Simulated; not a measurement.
All numbers below come from an electronic-structure code, DFT PBE, scalar-relativistic, plane waves, PAW. Settings: cutoff 420 eV, Γ-centred meshes spaced at most about 0.3 Å⁻¹, and about 0.25 Å⁻¹ or finer for metals (2π included), Gaussian smearing. No spin polarisation.

These are static total energies at zero pressure.

Two relaxed structures of La₄HfO:

A.

```yaml
crystal:
  lattice:
    - [3.32676, 0.00000, 0.00000]
    - [0.00000, 6.91316, 0.00000]
    - [0.00000, 0.00000, 8.17563]
  atoms:
    - { symbol: La, position: [0.50000, 0.00000, 0.78475] }
    - { symbol: La, position: [0.50000, 0.50000, 0.19212] }
    - { symbol: La, position: [0.50000, 0.50000, 0.80788] }
    - { symbol: La, position: [0.50000, 0.00000, 0.21525] }
    - { symbol: Hf, position: [0.00000, 0.50000, 0.50000] }
    - { symbol: O, position: [0.00000, 0.00000, 0.00000] }
```

B.

```yaml
crystal:
  lattice:
    - [3.31699, 0.00000, 0.00000]
    - [0.00000, 3.31699, 0.00000]
    - [0.00000, 0.00000, 14.69401]
  atoms:
    - { symbol: La, position: [0.50000, 0.50000, 0.16848] }
    - { symbol: La, position: [0.00000, 0.00000, 0.60606] }
    - { symbol: La, position: [0.00000, 0.00000, 0.39394] }
    - { symbol: La, position: [0.50000, 0.50000, 0.83152] }
    - { symbol: Hf, position: [0.00000, 0.00000, 0.00000] }
    - { symbol: O, position: [0.50000, 0.50000, 0.50000] }
```

Question: Which form is favoured at zero pressure, and by what margin per atom?

Answer: B is lower, by 230 meV/atom. A has space group Pmmm (No. 47), 31.3 Å³/atom and no gap on its mesh; B has space group P4/mmm (No. 123), 26.9 Å³/atom and no gap. Counting Hf or La atoms around O (for each partner element, those within 1.25 times its shortest distance or 1.15 times the sum of covalent radii, where it is the nearest in units of that sum or under 1.3), A has O 4 and B has O 8. The denser one is the lower, and pressure would at first widen the difference. Both come from invented guesses.

Spin–orbit coupling, which can matter for Hf, is left out. Cells relaxed within their symmetry can be saddle points.
